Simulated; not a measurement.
The system is TiAs.

```xyz
2
Lattice="3.5863 0.0000 0.0000 0.0000 3.5863 0.0000 0.0000 0.0000 2.8093" Properties=species:S:1:pos:R:3 pbc="T T T"
Ti    0.0000    0.0000    0.0000
As    1.7932    1.7932    0.0000
```

The cell was built by a generator and needn't be a form met in nature.

| Property | Result |
| --- | --- |
| Program | unnamed code |
| Task | relaxation of cell and atoms |
| Functional | PBE |
| Dispersion | D4 |
| Potentials or basis | built-in PAW |
| Cutoff | 420 eV (not typed: the program's choice for these potentials) |
| k mesh | 8 × 8 × 9 |
| Occupations | fermi-dirac, width 0.05 eV |
| Spin | no spin polarisation |

At the start: volume 18.07 Å³/atom.

Question: Where does the relaxation end?

Answer: It ends after 6 steps and the volume is 18.52 Å³/atom (+2.5 %); space group P4/mmm (No. 123, to 0.05 Å).

The path:
```
step  energy change (eV)  largest force (eV/Å)  volume (Å³)
   1              0.0000                0.0000        36.13
   2             -0.0069                0.0000        37.43
   3             -0.0086                0.0000        37.06
   4             -0.0086                0.0000        37.06
   5             -0.0087                0.0000        37.05
   6             -0.0088                0.0000        37.05
```

Final structure:
```
Ti As
1.0
     3.59703    0.00000    0.00000
     0.00000    3.59703    0.00000
     0.00000    0.00000    2.86318
Ti As
1 1
Direct
  0.00000 0.00000 0.00000
  0.50000 0.50000 0.00000
```

Caveat: the plane-wave basis is chosen anew once the cell has moved, so the energies of steps on either side of that aren't comparable; pairwise dispersion overbinds metals, which lowers pressure and volume.

Timing: the PBE+D4 cell relaxation behind this (2 atoms in its input) took 9.9 s of wall time on 2 threads of Arm Neoverse V1, with a peak memory of 0.36 GiB. Command: `dft run input.yaml --threads 2 --pin off --max-ram 5632MiB --backend cpu --events-out ev --progress --plain --runs-dir out`. The host was shared with other jobs. The program was a development build.
